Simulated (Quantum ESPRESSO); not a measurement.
# GePd (Pm-3m) in Quantum ESPRESSO: further runs, part 3 of 3

Quantum ESPRESSO 7.5.

**4. Phonons, PBE, target pressure 10 GPa, at which the enthalpy is minimised**

Contents of pw.in:

```
&CONTROL
  calculation = 'scf'
  prefix = 'pwscf'
  outdir = './tmp'
  pseudo_dir = './pseudo'
  tprnfor = .true.
  tstress = .true.
  disk_io = 'low'
/
&SYSTEM
  ibrav = 0
  nat = 2
  ntyp = 2
  ecutwfc = 82
  nbnd = 24
  occupations = 'smearing'
  smearing = 'mv'
  degauss = 0.01469973
/
&ELECTRONS
  conv_thr = 4d-10
  electron_maxstep = 120
  mixing_beta = 0.5
/
ATOMIC_SPECIES
Ge    72.6300 Ge.upf
Pd   106.4200 Pd.upf
CELL_PARAMETERS angstrom
   3.1716700000    0.0000000000    0.0000000000
   0.0000000000    3.1716700000    0.0000000000
   0.0000000000    0.0000000000    3.1716700000
ATOMIC_POSITIONS angstrom
Ge     0.0000000000    0.0000000000    0.0000000000
Pd     1.5858350000    1.5858350000    1.5858350000
K_POINTS automatic
7 7 7 0 0 0
```

Contents of relax.in:

```
&CONTROL
  calculation = 'vc-relax'
  prefix = 'pwscf'
  outdir = './tmp'
  pseudo_dir = './pseudo'
  tprnfor = .true.
  tstress = .true.
  disk_io = 'low'
  nstep = 40
  forc_conv_thr = 0.0001
  etot_conv_thr = 1d-06
/
&SYSTEM
  ibrav = 0
  nat = 2
  ntyp = 2
  ecutwfc = 82
  nbnd = 24
  occupations = 'smearing'
  smearing = 'mv'
  degauss = 0.01469973
/
&ELECTRONS
  conv_thr = 4d-10
  electron_maxstep = 120
  mixing_beta = 0.5
/
&IONS
  ion_dynamics = 'bfgs'
/
&CELL
  cell_dynamics = 'bfgs'
  press = 100
  press_conv_thr = 0.2
/
ATOMIC_SPECIES
Ge    72.6300 Ge.upf
Pd   106.4200 Pd.upf
CELL_PARAMETERS angstrom
   3.1716700000    0.0000000000    0.0000000000
   0.0000000000    3.1716700000    0.0000000000
   0.0000000000    0.0000000000    3.1716700000
ATOMIC_POSITIONS angstrom
Ge     0.0000000000    0.0000000000    0.0000000000
Pd     1.5858350000    1.5858350000    1.5858350000
K_POINTS automatic
7 7 7 0 0 0
```

Contents of scf2.in:

```
&CONTROL
  calculation = 'scf'
  prefix = 'pwscf'
  outdir = './tmp'
  pseudo_dir = './pseudo'
  tprnfor = .true.
  tstress = .true.
  disk_io = 'low'
/
&SYSTEM
  ibrav = 0
  nat = 2
  ntyp = 2
  ecutwfc = 82
  nbnd = 24
  occupations = 'smearing'
  smearing = 'mv'
  degauss = 0.01469973
/
&ELECTRONS
  conv_thr = 1d-13
  electron_maxstep = 120
  mixing_beta = 0.5
  startingpot = 'file'
  startingwfc = 'file'
/
ATOMIC_SPECIES
Ge    72.6300 Ge.upf
Pd   106.4200 Pd.upf
CELL_PARAMETERS angstrom
   3.1049468533    0.0000000000    0.0000000000
   0.0000000000    3.1049468533    0.0000000000
   0.0000000000    0.0000000000    3.1049468533
ATOMIC_POSITIONS angstrom
Ge     0.0000000000    0.0000000000    0.0000000000
Pd     1.5524734267    1.5524734267    1.5524734267
K_POINTS automatic
7 7 7 0 0 0
```

Contents of ph.in:

```
phonons of GePd
&INPUTPH
  prefix = 'pwscf'
  outdir = './tmp'
  tr2_ph = 1d-18
  fildyn = 'dyn'
  niter_ph = 90
  alpha_mix(1) = 0.4
/
0.0000000000 0.0000000000 0.0000000000
```

Contents of dynmat.in:

```
&INPUT
  fildyn = 'dyn'
  asr = 'crystal'
  filout = 'dynmat.disp'
  fileig = 'dynmat.eig'
/
```

Potentials or basis: unnamed-code NC SR PBE.

On the command line:

```sh
$ OMP_NUM_THREADS=1 pw.x -in pw.in > pw.out
$ OMP_NUM_THREADS=1 pw.x -in relax.in > relax.out
$ OMP_NUM_THREADS=1 pw.x -in scf2.in > scf2.out
$ OMP_NUM_THREADS=1 ph.x -in ph.in > ph.out
$ OMP_NUM_THREADS=1 dynmat.x -in dynmat.in > dynmat.out
```

pw.out:

```text
[... set-up lines left out ...]
     Self-consistent Calculation

     iteration #  1     ecut=    82.00 Ry     beta= 0.50
     Davidson diagonalization with overlap
     ethr =  1.00E-02,  avg # of iterations =  4.5

     total energy              =    -449.16147804 Ry
     estimated scf accuracy    <       0.84398298 Ry

     iteration #  2     ecut=    82.00 Ry     beta= 0.50
     Davidson diagonalization with overlap
     ethr =  2.64E-03,  avg # of iterations =  2.0

     total energy              =    -449.44707968 Ry
     estimated scf accuracy    <       1.01958238 Ry

     iteration #  3     ecut=    82.00 Ry     beta= 0.50
     Davidson diagonalization with overlap
     ethr =  2.64E-03,  avg # of iterations =  1.9

     total energy              =    -449.56801110 Ry
     estimated scf accuracy    <       0.01856335 Ry

     iteration #  4     ecut=    82.00 Ry     beta= 0.50
     Davidson diagonalization with overlap
     ethr =  5.80E-05,  avg # of iterations =  3.0

     total energy              =    -449.57335340 Ry
     estimated scf accuracy    <       0.00601486 Ry

     iteration #  5     ecut=    82.00 Ry     beta= 0.50
     Davidson diagonalization with overlap
     ethr =  1.88E-05,  avg # of iterations =  1.9
[... 22 lines left out ...]
     total energy              =    -449.57453604 Ry
     estimated scf accuracy    <       0.00000002 Ry

     iteration #  9     ecut=    82.00 Ry     beta= 0.50
     Davidson diagonalization with overlap
     ethr =  7.10E-11,  avg # of iterations =  3.5

     total energy              =    -449.57453604 Ry
     estimated scf accuracy    <       0.00000003 Ry

     iteration # 10     ecut=    82.00 Ry     beta= 0.50
     Davidson diagonalization with overlap
     ethr =  7.10E-11,  avg # of iterations =  1.9

     total energy              =    -449.57453605 Ry
     estimated scf accuracy    <          2.8E-09 Ry

     iteration # 11     ecut=    82.00 Ry     beta= 0.50
     Davidson diagonalization with overlap
     ethr =  8.76E-12,  avg # of iterations =  1.3

     End of self-consistent calculation

          k = 0.0000 0.0000 0.0000 (  2721 PWs)   bands (ev):

   -67.6789 -33.4122 -33.4122 -33.4122  -7.9086  -7.9086  -7.8559  -7.8559
    -7.8559   4.8960  12.7007  12.7007  14.6102  14.6102  14.6102  19.2235
    19.2235  19.2235  23.2689  26.2947  26.2947  34.9816  34.9816  36.2234

          k = 0.0000 0.0000 0.1429 (  2689 PWs)   bands (ev):

   -67.6785 -33.4209 -33.4115 -33.4115  -7.9078  -7.8983  -7.8585  -7.8585
    -7.8554   5.1980  12.6762  12.7598  14.3186  14.3186  14.6233  17.5508
    19.8305  19.8305  24.1992  26.0491  27.9004  33.0170  33.0170  34.2411

          k = 0.0000 0.0000 0.2857 (  2709 PWs)   bands (ev):

   -67.6774 -33.4406 -33.4099 -33.4099  -7.9060  -7.8754  -7.8645  -7.8645
    -7.8542   6.0623  11.9946  12.8978  13.7988  13.7988  14.6529  15.9624
    21.2791  21.2791  24.8266  25.4892  29.8422  29.8422  30.4425  32.8318

          k = 0.0000 0.0000 0.4286 (  2726 PWs)   bands (ev):

   -67.6766 -33.4563 -33.4087 -33.4087  -7.9046  -7.8692  -7.8692  -7.8570
    -7.8533   7.2308  10.4521  13.0141  13.4614  13.4614  14.6768  15.7974
    22.9163  22.9163  25.0375  25.3458  27.3662  27.3662  28.6062  32.8473

          k = 0.0000 0.1429 0.1429 (  2710 PWs)   bands (ev):

   -67.6780 -33.4204 -33.4200 -33.4108  -7.9024  -7.8928  -7.8616  -7.8590
    -7.8574   5.4898  12.7439  12.7738  13.9874  14.2428  14.4858  17.9842
    18.1932  20.3392  25.0705  27.4260  28.1357  30.2110  32.5380  33.6062
[... 69 lines left out ...]
   -67.6745 -33.4357 -33.4351 -33.4351  -7.8779  -7.8752  -7.8752  -7.8559
    -7.8559   7.8576  12.3809  12.3809  14.0176  14.0965  14.0965  16.5875
    18.5079  18.5079  23.7641  25.5276  25.5276  31.8240  32.8984  32.8984

          k = 0.2857 0.2857 0.4286 (  2706 PWs)   bands (ev):

   -67.6737 -33.4506 -33.4340 -33.4337  -7.8844  -7.8803  -7.8754  -7.8554
    -7.8373   8.5663  11.8578  12.0872  14.1308  14.2876  15.0326  16.0350
    17.2666  20.0997  22.5911  23.1629  25.7725  30.3730  33.5465  35.4384

          k = 0.2857 0.4286 0.4286 (  2689 PWs)   bands (ev):

   -67.6729 -33.4491 -33.4490 -33.4324  -7.8890  -7.8812  -7.8810  -7.8460
    -7.8273   9.1695  11.7474  11.8086  14.2835  14.7487  15.0985  16.1621
    17.2006  19.9911  20.8244  23.8120  24.1754  28.0465  35.3436  38.4342

          k = 0.4286 0.4286 0.4286 (  2695 PWs)   bands (ev):

   -67.6720 -33.4477 -33.4476 -33.4476  -7.8874  -7.8862  -7.8862  -7.8269
    -7.8269  10.1411  11.4162  11.4162  13.2336  15.1736  15.1736  17.5672
    19.1635  19.1635  21.5125  21.5125  21.8175  25.4782  39.8447  39.8447

     the Fermi energy is    17.1456 ev

!    total energy              =    -449.57453605 Ry
     estimated scf accuracy    <          7.6E-11 Ry
     smearing contrib. (-TS)   =      -0.00101670 Ry
     internal energy E=F+TS    =    -449.57351935 Ry

     The total energy is F=E-TS. E is the sum of the following terms:
     one-electron contribution =    -146.91951442 Ry
     hartree contribution      =      96.99662870 Ry
     xc contribution           =     -86.05374883 Ry
     ewald contribution        =    -313.59688480 Ry

     convergence has been achieved in  11 iterations

     Forces acting on atoms (cartesian axes, Ry/au):

     atom    1 type  1   force =     0.00000000    0.00000000    0.00000000
     atom    2 type  2   force =     0.00000000    0.00000000    0.00000000

     Total force =     0.000000     Total SCF correction =     0.000000

     Computing stress (Cartesian axis) and pressure

          total   stress  (Ry/bohr**3)                   (kbar)     P=        6.08
   0.00004132   0.00000000   0.00000000            6.08        0.00        0.00
   0.00000000   0.00004132   0.00000000            0.00        6.08        0.00
   0.00000000   0.00000000   0.00004132            0.00        0.00        6.08

=------------------------------------------------------------------------------=
   JOB DONE.
=------------------------------------------------------------------------------=
```

scf2.out:

```text
[... set-up lines left out ...]
     Self-consistent Calculation

     iteration #  1     ecut=    82.00 Ry     beta= 0.50
     Davidson diagonalization with overlap
     ethr =  1.00E-05,  avg # of iterations =  1.0

[... 164 lines left out ...]
     Computing stress (Cartesian axis) and pressure

          total   stress  (Ry/bohr**3)                   (kbar)     P=       99.87
   0.00067888   0.00000000   0.00000000           99.87        0.00        0.00
   0.00000000   0.00067888   0.00000000            0.00       99.87        0.00
   0.00000000   0.00000000   0.00067888            0.00        0.00       99.87

=------------------------------------------------------------------------------=
   JOB DONE.
=------------------------------------------------------------------------------=
```

Wall time 7.5 min (1 thread of Arm Neoverse V1, shared host); peak memory 0.08 GiB.

Results:

```yaml
Free_energy: -6116.7116 eV
Relaxed_volume: 14.97 Å³/atom
Relaxed_cell: a = 3.105 Å, b = 3.105 Å, c = 3.105 Å, α = 90.00°, β = 90.00°, γ = 90.00°
Space_group_after_relaxing_to_0.05_Å: Pm-3m (No. 221)
Pressure_after_relaxing: 10.0 GPa
Band_gap_on_the_k_mesh: none (metal or under the smearing width)
Highest_phonon_frequency_at_Γ: 131 cm⁻¹
```

Step by step:
```
step  energy change (eV)  largest force (eV/Å)  pressure (GPa)  volume (Å³)
   1              0.0000                0.0000            0.61        31.91
   2              0.0361                0.0000            7.43        30.40
   3              0.0654                0.0000           10.35        29.87
   4              0.0614                0.0000            9.99        29.93
   5              0.0615                0.0000           10.00        29.93
```

Final structure:
```cif
data_structure
_symmetry_space_group_name_H-M 'P 1'
_symmetry_Int_Tables_number 1
_cell_length_a 3.1049
_cell_length_b 3.1049
_cell_length_c 3.1049
_cell_angle_alpha 90.000
_cell_angle_beta 90.000
_cell_angle_gamma 90.000
_cell_volume 29.93
loop_
_atom_site_label
_atom_site_type_symbol
_atom_site_fract_x
_atom_site_fract_y
_atom_site_fract_z
_atom_site_occupancy
Ge1 Ge 0.00000 0.00000 0.00000 1
Pd1 Pd 0.50000 0.50000 0.50000 1
```

Levels at points of the mesh, in eV from the Fermi level:
| k point | band 13 | band 14 | band 15 | band 16 | band 17 | band 18 | band 19 | band 20 |
| --- | --- | --- | --- | --- | --- | --- | --- | --- |
| (0.00, 0.00, 0.00) | -2.74 | -2.74 | -2.74 | 2.10 | 2.10 | 2.10 | 6.85 | 9.39 |

Phonon frequencies in cm⁻¹ (negative: imaginary):
| q point | frequencies |
| --- | --- |
| (0.000, 0.000, 0.000) | 3 3 3 131 131 131 |

Optical modes at Γ, degenerate ones joined:
| cm⁻¹ | components | symmetry | active in |
| --- | --- | --- | --- |
| 131 | 3 | T1u | IR |

Caveat: the mesh is thin for the phonons of a metal; the cell is more than 3 GPa from zero pressure, which shifts response properties.

**5. Overview**

```tsv
cell	gap on the mesh (eV)	pressure (GPa)
relaxed	none	0.0
relaxed to 5 GPa	none	5.0
relaxed to 10 GPa	none	10.0
```

Alike in all rows: task phonons; level PBE; potentials or basis unnamed-code NC SR PBE; no spin polarisation; k mesh 7 × 7 × 7; cutoff (eV) 1116; smearing cold 0.2 eV.

Caveats: the mesh is thin for the phonons of a metal; the cell is more than 3 GPa from zero pressure, which shifts response properties (some runs).

Absolute energies hang on the potentials; compare differences alone.
